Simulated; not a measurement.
An input:

```yaml
crystal:
  lattice:
    - [0.0, 2.2649297842, 2.2649297842]
    - [2.2649297842, 0.0, 2.2649297842]
    - [2.2649297842, 2.2649297842, 0.0]
  atoms:
    - { symbol: Ce, position: [0.0, 0.0, 0.0] }
hamiltonian:
  xc: lda
  pseudopotentials:
    kind: paw
    paw:
      Ce: "pseudopotentials/Ce.paw"
basis:
  ecutwfc: 350
  fft_grid_basis: typed
kpoints:
  mp_grid: { grid: [12, 12, 12], shift: [0, 0, 0] }
magnetization:
  spin_polarized: false
scf:
  occupations: { method: fermi_dirac, width: 0.1 }
  lower_state_search: "off"
output:
  stress: true
  write_density: true
  write_potential: true
  elf: true
  volumetric_format: npy
```

Terminal output

```
Warning: basis.ecutwfc = 350 eV is below the records' recommended 420 eV, and the density's cutoff is lower with it unless basis.ecutrho_ratio is high enough to keep the records' density cutoff: compare with a run at a higher cutoff
Warning: the record states the generating functional pbe (its physics header spells it `PBE`), which answers neither for hamiltonian.xc's functional nor for the lda family's — results may be inconsistent (PPs are generated against a specific XC)
band count auto-derived: 16 (N_el = 12.0; filled up to band 6; 10 by the electrons, moments and atoms)
Engine: dft, aarch64-unknown-linux-gnu
Pseudopotentials: kind: paw
Pseudopotential: Ce, paw, valence charge 12, recommended cutoff 420 eV (normal) 
Functional definition: SPW92
  exchange = slater_x
  correlation = pw_c
Crystal: 1 atoms, lattice volume = 23.238 Å³
Basis set: ecut = 350 eV, 331 PW (Γ)
Bands: 16, of which v1, the nominal top of the filled ones, is band 6 counted from 1 (5 counted from 0)
Symmetry: 48 space group operations
Space group: Fm-3m (ITA 225), of the structure as read, at distance tolerance 2.9e-5 Å
k-points: 72 of 1728
Non-local potential: Ce, projectors of the file, l = 0: 3, l = 1: 2, l = 2: 2, l = 3: 3
PAW form: soft (Blöchl's): semilocal exchange-correlation on the pseudo side does not see the compensation charge
PAW frozen core: Ce, regenerated for the run's functional, and the local potential with it (the file was generated under x = pbe(κ = 0.804, μ = 0.2195149727645171), c = pbe(β = 0.06672455060314922))
PAW one-centre angular grid: Ce, 590 points (default); XC on 64 Gauss nodes
Initial density: superposition of atomic densities (neutral atoms: chi_scale 0, normalization atom), corrected by the library's trained network
Initial wavefunctions: pseudopotential atomic-orbital guess
Functional: x = slater, c = lda
SCF iter   1: F=—  HF=-6397.697487 eV  |F-HF|=—  |Δ(HF+E_count)|=         —  Δρ=1.79e-2  dr2=4.75e-2  ethr=1.77e-3  ⟨swp⟩=5.7  Hψ=6399  notcnv=0
SCF iter   2: F=—  HF=-6397.693930 eV  |F-HF|=—  |Δ(HF+E_count)|=   3.56e-3  Δρ=1.12e-2  dr2=2.09e-2  ethr=3.96e-4  ⟨swp⟩=1.5  Hψ=1785  notcnv=0
SCF iter   3: F=—  HF=-6397.690939 eV  |F-HF|=—  |Δ(HF+E_count)|=   2.99e-3  Δρ=1.34e-3  dr2=2.85e-4  ethr=1.74e-4  ⟨swp⟩=1.9  Hψ=1334  notcnv=0
SCF iter   4: F=—  HF=-6397.690815 eV  |F-HF|=—  |Δ(HF+E_count)|=   1.23e-4  Δρ=3.49e-4  dr2=3.25e-5  ethr=2.38e-6  ⟨swp⟩=2.2  Hψ=1470  notcnv=0
SCF iter   5: F=—  HF=-6397.690812 eV  |F-HF|=—  |Δ(HF+E_count)|=   3.21e-6  Δρ=3.60e-5  dr2=7.70e-8  ethr=2.70e-7  ⟨swp⟩=2.2  Hψ=1549  notcnv=0
SCF iter   6: F=-6397.690812 eV  HF=-6397.690812 eV  |F-HF|=1.04e-9  |Δ(HF+E_count)|=   3.55e-8  Δρ=9.18e-6  dr2=5.37e-9  ethr=6.42e-10  ⟨swp⟩=8.4  Hψ=7739  notcnv=0
SCF 1 converged in 6 iterations: F = -6397.690812 eV  dr2 = 5.37e-9
SCF converged after 6 iterations
Free energy (F): -6397.690812 eV
Harris-Foulkes:  -6397.690812 eV  (|F-HF|=1.04e-9)
Internal energy: -6397.613685 eV  (E = F + TS)
E sigma→0 (E₀):  -6397.652248 eV
Entropy (-TS):   -0.077128 eV (-77.128 meV/atom)
Fermi energy:    18.619204 eV
--- Per-component energies (eV) ---
  E_band       = 47.599662
  E_kinetic    = 376.834383
  E_local      = -252.526646  (includes V_loc(G=0)·N_el)
  E_nonlocal   = -35.015661
  E_hartree    = 89.117062
  E_xc         = -223.701419
  E_vxc        = -250.188435  (∫ρ·V_xc dr)
  E_paw        = -5303.393547  (= ΣΔE_a)
  E_vpaw       = 30.261922  (= ΣTr[D̂ρ^β])
  E_aug_tail   = 0.000000  (compensation charges beyond the density's cutoff)
  E_ewald      = -1049.363208
  E_core_change = 0.435350  (= ΣΔE_core)
  E_smearing   = -0.077128  (= −TS)
  E_closure    = 0.000000  (closes the sum)
  Σ components = -6397.690812   (vs F -6397.690812, Δ=0.00e0)
--- Stress (GPa, compression-positive) ---
       -0.067589       0.000000      -0.000000
        0.000000      -0.067589       0.000000
        0.000000       0.000000      -0.067589
  P = ⅓ Tr σ = -0.0676 GPa (-0.676 kbar)
--- Band table (eV; the first three rows and the last of 72) ---
  k-point 0: bands = ["-16.3485", "3.2087", "3.2087", "3.2087", "16.1417", "18.3063", "19.0680", "19.0680", "19.0680", "20.0016", "20.0016", "20.0016", "20.3029", "20.3029", "20.3029", "24.2928"]
  k-point 1: bands = ["-16.2988", "2.8781", "3.1726", "3.1726", "16.5100", "18.1862", "19.0306", "19.0797", "19.0797", "19.7269", "19.7269", "20.0036", "20.3881", "20.7089", "20.7089", "24.1506"]
  k-point 2: bands = ["-16.1593", "2.0478", "3.0760", "3.0760", "17.0935", "18.2338", "18.9285", "19.1156", "19.1156", "19.4814", "19.4814", "20.0091", "20.6717", "21.1640", "21.1640", "24.0350"]
  k-point 71: bands = ["-15.2425", "0.5311", "0.5311", "1.5900", "17.2611", "18.6239", "18.6239", "18.8215", "19.4715", "19.4715", "19.7571", "19.9108", "20.8080", "20.8080", "23.4817", "28.8260"]
```

Launched by

```sh
dft run input.yaml --threads 2 --pin off --max-ram 5120MiB --backend cpu --events-out ev --progress --plain --runs-dir out
```

On 2 threads of Arm Neoverse V1 (shared host) this took about 1.1 s of wall time and 1.9 s of CPU time, with 0.28 GiB at the peak.

The f occupation was not exhaustively searched.
